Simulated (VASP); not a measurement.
# N₂: dipole of a molecule

N₂, molecule in box, 2 atoms in the cell. PBE; PAW potentials N (PBE set).

Vacuum between images (Å): 15; Starting geometry: molecule relaxed first with the same functional.

## Input

INCAR:
```
SYSTEM = N
ALGO = Normal
DIPOL = 0.5 0.5 0.5
EDIFF = 1E-7
ENCUT = 725
GGA = PE
IDIPOL = 4
ISMEAR = 0
ISYM = 0
LASPH = .True.
LCHARG = .False.
LDIPOL = .True.
LREAL = .False.
LVHAR = .True.
LWAVE = .False.
NELM = 120
PREC = Accurate
SIGMA = 0.01
```

KPOINTS:
```
Automatic mesh
0
Gamma
  1 1 1
  0 0 0
```

POSCAR:
```
N
1.0
   15.9500000000      0.0000000000      0.0000000000
    0.0000000000     15.9500000000      0.0000000000
    0.0000000000      0.0000000000     15.9500000000
N
2
Direct
    0.5298032772      0.4903769052      0.5153536625
    0.4701967228      0.5096230948      0.4846463375
```

Commands:
```
cat potpaw_PBE.64/N/POTCAR > POTCAR
mpirun -np 4 vasp_gam > vasp.out
```

## Result

- Dipole moment (D): 0.00
- HOMO under the vacuum level (eV): 10.22
- HOMO-LUMO gap (eV): 8.07

VASP 6.6.1 took 162 s on 4 cores (Intel Xeon Platinum 8259CL @ 2.50GHz (Skylake/Cascade Lake)), a shared host.
